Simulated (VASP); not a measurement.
# AgI in VASP: one cell, several levels of theory, part 2 of 2

The system is AgI, a lower-symmetry cell derived from the rocksalt prototype, a generated structure that needn't be the ground state.

VASP 6.6.1, plane waves, PAW. The steps go on from the part before.

## 3. r2SCAN

INCAR

```
ENCUT = 520.000000
SIGMA = 0.010000
EDIFF = 1.00e-07
ALGO = Normal
METAGGA = R2SCAN
PREC = Accurate
IBRION = -1
ISIF = 2
ISMEAR = 0
NBANDS = 16
NELM = 120
NSW = 0
LASPH = .TRUE.
LCHARG = .TRUE.
LELF = .TRUE.
LWAVE = .FALSE.
LREAL = .FALSE.
```

KPOINTS

```
KPOINTS created by Atomic Simulation Environment
0
Gamma
8 8 8
0 0 0
```

KPOINTS_OPT

```
special points
8
Reciprocal
0.0000000000 0.0000000000 0.0000000000 1
0.5000000000 0.0000000000 0.5000000000 1
0.6250000000 0.2500000000 0.6250000000 1
0.3750000000 0.3750000000 0.7500000000 1
0.5000000000 0.5000000000 0.5000000000 1
0.5000000000 0.2500000000 0.7500000000 1
0.0000000000 0.0000000000 0.5000000000 1
0.0000000000 0.5000000000 0.5000000000 1
```

POSCAR

```
Ag I
 1.0000000000000000
     0.0000000000000000    2.9657767613999999    3.0625534503999998
     2.9657767613999999    0.0000000000000000    3.0625534503999998
     2.9657767613999999    2.9657767613999999    0.0000000000000000
 Ag  I
   1   1
Cartesian
  0.0000000000000000  0.0000000000000000  0.0000000000000000
  2.9657767613999999  2.9657767613999999  3.0625534504000007
```

Command:

```sh
> mpirun -np 1 vasp_std
```

Printed to the terminal (iteration lines stand in OSZICAR):

```text
POSCAR found type information on POSCAR AgI
 POSCAR found :  2 types and       2 ions
 -----------------------------------------------------------------------------
|                                                                             |
|                                                                             |
|     You enforced a specific xc type in the INCAR file but a different       |
|     I HOPE YOU KNOW WHAT YOU ARE DOING!                                     |
|                                                                             |
 -----------------------------------------------------------------------------

 LDA part: xc-table for (None), standard interpolation
 POSCAR, INCAR and KPOINTS ok, starting setup
 FFT: planning ... GRIDC
 FFT: planning ... GRID_SOFT
 FFT: planning ... GRID
 WAVECAR not read
 entering main loop
 Start KPOINTS_OPT (optional k-point list driver)
k-point batch [1-8\8]
```

OSZICAR:

```text
N       E                     dE             d eps       ncg     rms          rms(c)
DAV:   1     0.476854751565E+02    0.47685E+02   -0.81172E+03  1904   0.997E+02
DAV:   2    -0.478272663534E+02   -0.95513E+02   -0.88398E+02  2296   0.207E+02
DAV:   3    -0.508395186401E+02   -0.30123E+01   -0.30065E+01  2352   0.385E+01
DAV:   4    -0.508718584178E+02   -0.32340E-01   -0.32338E-01  2600   0.401E+00
DAV:   5    -0.508723526085E+02   -0.49419E-03   -0.49419E-03  2400   0.426E-01    0.603E+00
DAV:   6    -0.464611015427E+02    0.44113E+01   -0.36504E+00  1944   0.210E+01    0.616E+00
DAV:   7    -0.464138904629E+02    0.47211E-01   -0.12767E-01  2312   0.406E+00    0.401E+00
DAV:   8    -0.464088985207E+02    0.49919E-02   -0.10674E-01  2184   0.404E+00    0.720E-01
DAV:   9    -0.464090078762E+02   -0.10936E-03   -0.37409E-03  2192   0.735E-01    0.378E-01
DAV:  10    -0.464083019131E+02    0.70596E-03   -0.19278E-03  2232   0.541E-01    0.120E-01
DAV:  11    -0.464082893331E+02    0.12580E-04   -0.43363E-04  2336   0.198E-01    0.385E-02
DAV:  12    -0.464082879106E+02    0.14225E-05   -0.11875E-05  2424   0.324E-02    0.245E-02
DAV:  13    -0.464082870983E+02    0.81228E-06   -0.24385E-06  2336   0.223E-02    0.669E-03
DAV:  14    -0.464082873270E+02   -0.22877E-06   -0.21752E-06  2288   0.181E-02    0.471E-03
DAV:  15    -0.464082872720E+02    0.55096E-07   -0.23023E-07  1840   0.615E-03
   1 F= -.46408287E+02 E0= -.46408287E+02  d E =-.315371E-27
       N       E                     dE             ncg
DAV:   1     0.269805322672E+04   -0.33470E+04      256
DAV:   2     0.194173083474E+04   -0.75632E+03      328
DAV:   3     0.192009009363E+04   -0.21641E+02      344
DAV:   4     0.191983825887E+04   -0.25183E+00      352
DAV:   5     0.191983411988E+04   -0.41390E-02      360
DAV:   6     0.191983398340E+04   -0.13648E-03      328
DAV:   7     0.191983397861E+04   -0.47866E-05      344
DAV:   8     0.191983397844E+04   -0.16887E-06      296
DAV:   9     0.191983397844E+04   -0.57578E-08      264
```

Parts of OUTCAR:

```text
k-points           NKPTS =     59   k-points in BZ     NKDIM =     59   number of bands    NBANDS=     16

   NELECT =      18.0000    total number of electrons

   dimension x,y,z NGX =    32 NGY =   32 NGZ =   32
   dimension x,y,z NGXF=    64 NGYF=   64 NGZF=   64

  energy-cutoff  :      520.00
  volume of cell :       53.88
      direct lattice vectors                 reciprocal lattice vectors
     0.000000000  2.965776761  3.062553450    -0.168589897  0.168589897  0.163262457
     2.965776761  0.000000000  3.062553450     0.168589897 -0.168589897  0.163262457
     2.965776761  2.965776761  0.000000000     0.168589897  0.168589897 -0.163262457

 k-points in reciprocal lattice and weights: KPOINTS created by Atomic Simulation Env
   0.00000000  0.00000000  0.00000000       0.002
   0.12500000 -0.00000000  0.00000000       0.016
   0.25000000 -0.00000000  0.00000000       0.016
   0.37500000 -0.00000000  0.00000000       0.016
   0.50000000 -0.00000000  0.00000000       0.008
   0.12500000  0.12500000  0.00000000       0.004
   0.25000000  0.12500000  0.00000000       0.016
   0.37500000  0.12500000  0.00000000       0.016
[... 51 more k-points ...]

 E-fermi :   5.6118

 k-point     1 :       0.0000    0.0000    0.0000
  band No.  band energies     occupation
      1      -8.3193      2.00000
      2       1.8799      2.00000
      3       1.9025      2.00000
      4       1.9135      2.00000
      5       1.9713      2.00000
      6       1.9713      2.00000
      7       3.8022      2.00000
      8       3.8022      2.00000
      9       3.9159      2.00000
     10       7.1577      0.00000
     11      13.8962      0.00000
     12      14.0077      0.00000
     13      14.0077      0.00000
     14      15.0078      0.00000
     15      15.2428      0.00000
     16      15.9768      0.00000

 k-point     2 :       0.1250   -0.0000    0.0000
  band No.  band energies     occupation
      1      -8.2270      2.00000
      2       1.6418      2.00000
      3       1.6926      2.00000
      4       1.8022      2.00000
      5       1.9668      2.00000
      6       1.9974      2.00000
      7       3.1809      2.00000
      8       4.1233      2.00000
      9       4.1510      2.00000
     10       8.0086      0.00000
     11      12.8452      0.00000
     12      13.5727      0.00000
     13      13.8518      0.00000
     14      14.7505      0.00000
     15      15.0255      0.00000
     16      15.3078      0.00000

 k-point     3 :       0.2500   -0.0000    0.0000
  band No.  band energies     occupation
      1      -7.9869      2.00000
      2       1.0575      2.00000
      3       1.2215      2.00000
      4       1.3160      2.00000
      5       2.0541      2.00000
      6       2.0746      2.00000
      7       2.6309      2.00000
      8       4.6730      2.00000
      9       4.7504      2.00000
     10       9.1578      0.00000
     11      11.9192      0.00000
     12      12.4298      0.00000
     13      12.7028      0.00000
     14      14.9898      0.00000
     15      15.3645      0.00000
     16      15.4304      0.00000

 k-point     4 :       0.3750   -0.0000    0.0000
  band No.  band energies     occupation
      1      -7.7159      2.00000
      2       0.1609      2.00000
      3       0.9079      2.00000
      4       1.0114      2.00000
      5       2.1493      2.00000
      6       2.1549      2.00000
      7       2.5644      2.00000
      8       5.1256      2.00000
      9       5.3085      2.00000
     10       9.2666      0.00000
     11      11.3380      0.00000
     12      11.6630      0.00000
     13      12.2003      0.00000
     14      15.6710      0.00000
     15      16.4367      0.00000
     16      16.5999      0.00000

 k-point     5 :       0.5000   -0.0000    0.0000
  band No.  band energies     occupation
      1      -7.5921      2.00000
      2      -0.2051      2.00000
      3       0.7958      2.00000
      4       0.9027      2.00000
      5       2.1888      2.00000
      6       2.1900      2.00000
      7       2.5724      2.00000
      8       5.3067      2.00000
      9       5.5388      2.00000
     10       9.1092      0.00000
     11      11.0012      0.00000
     12      11.2644      0.00000
     13      12.3415      0.00000
     14      16.7090      0.00000
     15      17.2776      0.00000
     16      17.5226      0.00000

 k-point     6 :       0.1250    0.1250    0.0000
  band No.  band energies     occupation
      1      -8.2091      2.00000
      2       1.4484      2.00000
      3       1.8726      2.00000
      4       1.8964      2.00000
      5       1.9466      2.00000
      6       1.9466      2.00000
      7       3.7260      2.00000
      8       3.7260      2.00000
      9       3.7555      2.00000
     10       8.2305      0.00000
     11      12.6371      0.00000
     12      12.9305      0.00000
     13      13.9339      0.00000
     14      13.9339      0.00000
     15      16.4806      0.00000
     16      16.8054      0.00000

 k-point     7 :       0.2500    0.1250    0.0000
  band No.  band energies     occupation
      1      -8.0321      2.00000
      2       1.0370      2.00000
      3       1.5804      2.00000
      4       1.6279      2.00000
      5       1.9808      2.00000
      6       2.0689      2.00000
      7       2.8731      2.00000
      8       3.9526      2.00000
      9       4.4162      2.00000
     10       9.1534      0.00000
     11      11.3614      0.00000
     12      12.4181      0.00000
     13      13.6402      0.00000
     14      14.4410      0.00000
     15      16.3881      0.00000
     16      16.4713      0.00000

 k-point     8 :       0.3750    0.1250    0.0000
  band No.  band energies     occupation
      1      -7.7768      2.00000
      2       0.5152      2.00000
      3       1.0927      2.00000
      4       1.1627      2.00000
      5       2.0724      2.00000
      6       2.1649      2.00000
      7       2.5747      2.00000
      8       4.5162      2.00000
      9       4.7922      2.00000
     10       9.5656      0.00000
     11      10.5296      0.00000
     12      12.7354      0.00000
     13      12.7371      0.00000
     14      15.1233      0.00000
     15      16.6382      0.00000
     16      17.0861      0.00000

[... the tables of k-points 9 to 59 left out ...]

  Total        1.1860452      1.1860452      0.6711387      0.0000000      0.0000000      0.0000000
  in kB       35.2712825     35.2712825     19.9587024      0.0000000      0.0000000      0.0000000
  external PRESSURE =      30.1670891 kB  Pullay stress =       0.0000000 kB

 POSITION                                       TOTAL-FORCE (eV/Angst)
 -----------------------------------------------------------------------------------
      0.00000      0.00000      0.00000         0.000000     -0.000000      0.000000
      2.96578      2.96578      3.06255        -0.000000      0.000000     -0.000000
 -----------------------------------------------------------------------------------
    total drift:                                0.000000     -0.000000     -0.000000

  FREE ENERGIE OF THE ION-ELECTRON SYSTEM (eV)
  ---------------------------------------------------
  free  energy   TOTEN  =       -46.4082872720 eV

  energy  without entropy=      -46.4082872720  energy(sigma->0) =      -46.40828727
```

Hardware: 1 MPI rank of Intel Xeon Platinum 8488C, shared host.

The levels at the points of KPOINTS_OPT are read from vasprun.xml.

Band energies at the special points (eV, zero at the top of v, the last band that the electrons fill by count):

| point | v−1 | v | c | c+1 |
| --- | --- | --- | --- | --- |
| Γ | -1.74 | -1.62 | 1.62 | 8.36 |
| X | -2.99 | -2.83 | 0.81 | 5.60 |
| U | -2.71 | -1.63 | 2.27 | 6.24 |
| K | -2.70 | -1.48 | 2.49 | 6.41 |
| L | -0.23 | 0.00 | 3.57 | 5.46 |
| W | -2.91 | -2.21 | 3.63 | 6.54 |

r2SCAN gives an indirect gap of 0.81 eV, from L to X; the least direct gap is 3.24 eV. The pressure is 3.02 GPa; the forces vanish within 0.01 eV/Å.

Axes a, b and c in the maps are those of this run's conventional cell (a, b, c = 4.194, 4.194, 6.125 Å).

Density in a lattice plane of the grid's cell (edges 4.19 and 6.13 Å, at 0.000 of the third edge), which holds Ag and I.

Values in e/Å³, 12 rows by 8 columns:
```
 3.84  1.80  0.26  0.07  0.05  0.07  0.26  1.80
 0.52  0.29  0.09  0.04  0.03  0.04  0.09  0.29
 0.21  0.16  0.07  0.03  0.02  0.03  0.07  0.16
 0.59  0.44  0.18  0.05  0.03  0.05  0.18  0.44
 0.38  0.68  0.40  0.11  0.05  0.11  0.40  0.68
-0.70  0.41  0.53  0.14  0.06  0.14  0.53  0.41
 0.38  0.68  0.40  0.11  0.05  0.11  0.40  0.68
 0.59  0.44  0.18  0.05  0.03  0.05  0.18  0.44
 0.21  0.16  0.07  0.03  0.02  0.03  0.07  0.16
 0.52  0.29  0.09  0.04  0.03  0.04  0.09  0.29
 3.84  1.80  0.26  0.07  0.05  0.07  0.26  1.80
 7.99  3.66  0.45  0.09  0.06  0.09  0.45  3.66
```
Columns run along the first of these edges and rows up along the second, over one cell in 8 and 12 even steps from the bottom left corner. Atoms in the plane (fractional): Ag at (0.00, 0.00), I at (0.00, 0.50).

ELF in the same plane.

Ten even steps from ' ' (0.00) to '@' (0.88):
```
    ..::::..          ..::::..  
....::::....          ....::::..
::::::....              ....::::
........                  ......
----::::..              ..::::--
%%%%%%##++::          ::++##%%%%
@@@@@@@@%%++::      ::++%%@@@@@@
@@@@@@@@@@##--..  ..--##@@@@@@@@
**##@@@@@@%%==..  ..==%%@@@@@@##
==**%%@@@@%%++..  ..++%%@@@@%%**
**##@@@@@@%%==..  ..==%%@@@@@@##
@@@@@@@@@@##--..  ..--##@@@@@@@@
@@@@@@@@%%++::      ::++%%@@@@@@
%%%%%%##++::          ::++##%%%%
----::::..              ..::::--
........                  ......
::::::....              ....::::
....::::....          ....::::..
    ..::::..          ..::::..  
      ::::..          ..::::    
```
Columns run along the first of these edges and rows up along the second, over one cell in 16 and 20 even steps from the bottom left corner. Atoms in the plane (fractional): Ag at (0.00, 0.00), I at (0.00, 0.50).

Both are smooth fields of the valence electrons: close to the nuclei they are not physical.

The highest ELF values outside the cores: 0.88 in the shell around I, 1.0 Å from I.

## 4. What came out

This closing draws on all 2 parts.

| level | gap (eV) | pressure (GPa) | unnamed code: gap (eV) | unnamed code: pressure (GPa) |
| --- | --- | --- | --- | --- |
| PBE | 0.36 | 3.51 | 0.36 | 3.58 |
| r2SCAN | 0.81 | 3.02 | 0.85 | 3.09 |

In words: The gap spans 0.36 eV (PBE) to 0.81 eV (r2SCAN). Spin-orbit coupling is left out, though the cell holds I (Z = 53); in an element this heavy it can shift bands and gaps by tenths of an eV. The two programs agree on the gap within 0.05 eV, far less than the spread between functionals. Datasets and cutoffs are each program's own. VASP's cell holds 18 valence electrons and the unnamed code's 36.

Wall times with 2 atoms in the input: PBE single point, 41 s; r2SCAN single point, 2 min. They ran on one MPI rank of Intel Xeon Platinum 8488C. Each time covers all that its run computed. The machines were shared with other jobs.
